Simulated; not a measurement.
# Band table of Mo2N

```xyz
3
Lattice="1.3675 0.7895 4.7196 -1.3675 0.7895 4.7196 0.0000 -1.5791 4.7196" Properties=species:S:1:pos:R:3 pbc="T T T"
Mo    0.0000    0.0000    3.4257
Mo    0.0000    0.0000   10.7330
N     0.0000    0.0000    0.0000
```

The base volume is that of a database entry, with shape and atoms relaxed on PAW files at held volume, so it needn't be at zero pressure; the structure needn't be the stable phase, at rest or compressed.

Level of theory: DFT with PBEsol, scalar-relativistic, in the program; a Γ-centred 15×15×15 k mesh, Fermi–Dirac smearing of 0.05 eV, no spin polarisation. LAPW: all electrons, basis error target 1 meV/atom.

This run: volume at 0.85 of the series' base cell.

The structure type is held throughout; the real material can change phase at far lower pressure.

Path points, in fractions of the reciprocal vectors: Γ (0.000, 0.000, 0.000), T (0.500, 0.500, 0.500), H2 (0.815, 0.185, 0.500), H0 (0.500, -0.185, 0.185), L (0.500, 0.000, 0.000), S0 (0.343, -0.343, 0.000), S2 (0.657, 0.000, 0.343), F (0.500, 0.000, 0.500). The distance column jumps between branches of the path. Levels in eV from the Fermi level; bands 28 to 41, counted from the lowest band of the run. The gap is zero, the pressure 63.8 GPa.

```
# k(1/Å) point b28 b29 b30 b31 b32 b33 b34 b35 b36 b37 b38 b39 b40 b41
0.000 Γ -17.58 -8.74 -5.94 -5.94 -4.07 -1.86 -1.85 -1.85 -0.60 0.65 0.65 1.21 1.21 4.46
0.111 - -17.56 -8.75 -5.92 -5.92 -4.14 -1.89 -1.82 -1.82 -0.50 0.37 0.37 1.45 1.45 4.45
0.222 - -17.49 -8.78 -5.87 -5.87 -4.33 -1.93 -1.77 -1.77 -0.27 -0.05 -0.05 1.71 1.71 4.46
0.333 - -17.40 -8.83 -5.80 -5.80 -4.57 -1.92 -1.73 -1.73 -0.38 -0.38 -0.02 1.79 1.79 4.56
0.444 - -17.31 -8.88 -5.73 -5.73 -4.80 -1.88 -1.74 -1.74 -0.54 -0.54 0.18 1.70 1.70 4.73
0.555 - -17.24 -8.91 -5.67 -5.67 -4.96 -1.84 -1.81 -1.81 -0.55 -0.55 0.31 1.55 1.55 4.88
0.666 T -17.21 -8.93 -5.64 -5.64 -5.02 -1.85 -1.85 -1.82 -0.54 -0.54 0.36 1.49 1.49 4.94
0.907 - -17.16 -8.65 -5.99 -5.67 -4.79 -2.74 -2.13 -1.55 -0.81 -0.55 0.93 1.77 2.45 4.65
1.148 - -17.05 -8.01 -6.75 -6.05 -4.28 -3.59 -2.69 -1.36 -0.47 -0.36 1.67 2.28 3.98 4.19
1.389 - -16.92 -7.52 -7.52 -6.80 -3.95 -3.83 -2.51 -1.45 -0.10 1.03 2.26 2.54 4.08 4.36
1.630 - -16.79 -8.06 -7.77 -7.15 -3.78 -3.59 -2.15 -1.07 0.10 2.34 2.58 2.79 4.44 4.88
1.870 - -16.67 -8.28 -8.19 -7.22 -3.55 -3.37 -2.09 -0.53 0.22 2.69 2.83 3.26 4.36 5.74
2.111 H2 -16.58 -8.40 -8.12 -7.19 -3.66 -3.11 -2.39 -0.43 0.47 2.75 2.78 3.46 4.11 6.25
2.579 H0 -16.58 -8.40 -8.12 -7.19 -3.66 -3.11 -2.39 -0.43 0.47 2.75 2.78 3.46 4.11 6.25
2.721 - -16.56 -8.46 -7.86 -7.22 -3.73 -3.05 -2.71 -0.77 0.64 2.47 2.92 3.75 4.46 6.17
2.863 - -16.56 -8.51 -7.48 -7.39 -3.62 -3.27 -3.01 -1.13 0.74 2.47 3.25 3.93 4.98 5.71
3.005 - -16.58 -8.54 -7.71 -7.02 -3.81 -3.39 -3.10 -1.26 0.72 2.72 3.64 3.99 5.05 5.55
3.147 - -16.61 -8.58 -8.06 -6.55 -4.40 -3.50 -2.53 -1.30 0.49 3.15 3.90 3.92 4.54 6.06
3.289 - -16.64 -8.61 -8.32 -6.16 -4.84 -3.59 -1.75 -1.33 -0.03 3.60 3.82 3.83 4.50 6.43
3.431 L -16.65 -8.62 -8.41 -5.99 -5.02 -3.62 -1.35 -1.09 -0.61 3.70 3.75 3.90 4.55 6.57
3.655 - -16.68 -8.51 -8.28 -5.96 -4.88 -3.62 -1.40 -1.34 -0.57 3.30 3.31 3.43 4.32 6.47
3.879 - -16.79 -8.24 -7.94 -5.88 -4.50 -3.58 -1.81 -1.53 -0.54 1.98 2.34 2.47 4.43 6.15
4.103 - -16.99 -7.92 -7.65 -5.82 -3.98 -3.33 -1.92 -1.86 -0.72 0.94 1.26 1.85 4.36 4.72
4.327 - -17.25 -8.14 -7.09 -5.83 -3.58 -2.71 -2.09 -1.69 -1.19 0.56 0.62 1.61 3.06 4.34
4.552 - -17.49 -8.56 -6.35 -5.90 -3.81 -2.11 -1.74 -1.66 -1.27 0.52 0.61 1.41 1.82 4.32
4.776 Γ -17.58 -8.74 -5.94 -5.94 -4.07 -1.86 -1.85 -1.85 -0.60 0.65 0.65 1.21 1.21 4.46
5.038 - -17.45 -8.49 -6.50 -5.89 -3.72 -2.18 -1.72 -1.62 -1.39 0.21 0.88 1.49 1.94 4.23
5.300 - -17.16 -7.95 -7.40 -5.93 -3.33 -2.76 -2.12 -1.94 -1.48 0.55 1.24 2.17 2.94 4.30
5.563 - -16.86 -8.04 -7.57 -6.25 -3.58 -2.92 -2.73 -2.48 -0.96 2.02 2.34 3.22 3.60 4.97
5.825 - -16.66 -8.39 -7.46 -6.72 -3.97 -3.16 -2.89 -2.31 -0.03 2.55 3.91 4.15 4.23 5.66
6.088 - -16.57 -8.54 -7.47 -7.22 -3.91 -3.14 -2.96 -1.34 0.76 2.24 3.61 4.21 4.72 5.67
6.350 S0 -16.57 -8.39 -8.10 -7.19 -3.79 -2.87 -2.56 -0.51 0.49 2.70 2.75 3.60 4.14 6.32
6.800 S2 -16.57 -8.39 -8.10 -7.19 -3.79 -2.87 -2.56 -0.51 0.49 2.70 2.75 3.60 4.14 6.32
6.920 - -16.61 -8.43 -8.18 -7.20 -4.03 -2.71 -2.25 -0.30 0.45 2.63 3.05 3.40 3.96 6.33
7.041 - -16.67 -8.76 -7.88 -7.26 -4.48 -2.61 -1.90 -0.14 0.64 2.70 3.27 3.46 3.81 6.18
7.161 - -16.73 -9.04 -7.51 -7.37 -4.98 -2.64 -1.53 0.05 1.00 2.83 3.43 3.67 3.72 5.88
7.282 - -16.79 -9.28 -7.49 -7.10 -5.45 -2.77 -1.19 0.28 1.43 2.87 3.69 3.78 3.85 5.46
7.402 - -16.83 -9.43 -7.58 -6.72 -5.83 -2.94 -0.94 0.47 1.79 2.82 3.78 4.02 4.18 5.00
7.523 F -16.84 -9.48 -7.61 -6.50 -6.03 -3.01 -0.84 0.55 1.95 2.77 3.79 4.27 4.37 4.68
```

Cost: the run behind this (3 atoms in its input) took 98 s (wall time) on one thread of Intel Xeon 6975P-C (Granite Rapids), with a peak memory of 1.5 GiB. The command was `dft run input.yaml --threads 1 --pin off --max-ram 3072MiB --backend cpu --events-out ev --progress --plain --runs-dir out`. The host was shared, and the program was a development build.
